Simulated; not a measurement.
**Two states of NaYbS2**

```yaml
crystal:
  lattice:
    - [6.02710, 3.50490, -0.09489]
    - [-1.98945, 3.47099, 0.01665]
    - [1.91499, 1.14643, 6.52912]
  atoms:
    - { symbol: Yb, position: [0.01563, 0.98187, 0.00426] }
    - { symbol: Yb, position: [0.50162, 0.46018, 0.98082] }
    - { symbol: S, position: [0.23589, 0.49927, 0.76516] }
    - { symbol: S, position: [0.73206, 0.97291, 0.81265] }
    - { symbol: S, position: [0.25068, 0.98917, 0.23296] }
    - { symbol: S, position: [0.73410, 0.55905, 0.22579] }
    - { symbol: Na, position: [0.01774, 0.48939, 0.50890] }
    - { symbol: Na, position: [0.50887, 0.01645, 0.50001] }
```

Level: PBE, with U_eff = 7.08 eV on Yb f (all-electron-ortho-atomic projectors); 420 eV; 3×5×3 (shifted by 0, 0.5, 0.5 steps) mesh; fermi-dirac occupations (width 0.1 eV); the program, fixed geometry.

State A: Yb1 up, Yb2 up (collinear spin). State B: Yb1 up, Yb2 down (collinear spin).

Problem. Which state is lower, and how do they differ?

Solution. They are level within 1 meV an atom.

| state | free energy (meV/atom) | largest moment in a small sphere (μB) | net moment (μB/cell) | gap on mesh (eV) | pressure (GPa) | largest force (eV/Å) |
| --- | --- | --- | --- | --- | --- | --- |
| A | 0.6 | 0.90 | 1.92 | 0.40 | -0.2 | 1.31 |
| B | 0.0 | 0.90 | 0.02 | 0.43 | -0.2 | 1.31 |

Origin: a strained cell with displaced atoms, so it need not be a known compound. Caveats: an odd or shifted mesh can miss the band edges, so this level's true gap may be smaller.

Of two timed runs behind this (inputs of 8 atoms), the shorter took 3.5 min of wall time and the longer 12 min, on one thread (processor not recorded). Launch command: `dft run input.yaml --threads 1 --pin off --max-ram 2560MiB --backend cpu --events-out ev --progress --plain --runs-dir out`. The program was a development build.
